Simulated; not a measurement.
In₂AsN as one 8-atom ordering on the wurtzite lattice, 8 atoms and 92 valence electrons in a cell of about 172 Å³, was run 6 times, each time on 4 threads of Arm Neoverse V1, on a shared host.

```csv
run,k mesh,irreducible k,cutoff (eV),plane waves,bands,SCF iterations,wall time,peak host memory (GiB)
"relaxation, PBE",12×12×2,38,420,3547,56,86,2.2 min,0.7
"relaxation, r2SCAN",6×6×2,14,500,4349,56,44,41 s,0.92
"bands, PBE",12×12×2,38,420,3415,52,8,24 s,0.79
"single point, r2SCAN",12×12×2,38,500,4349,52,9,24 s,0.98
"single point, HSE06",6×6×2,14,420,3415,52,34,4.4 min,4
"single point, PBE+SOC",12×12×2,38,420,3415,104,15,2.2 min,2.3
```

The slowest run (single point, HSE06) took about 11 times as long as the quickest (single point, r2SCAN).

Only the levels marked +SOC include spin-orbit coupling.
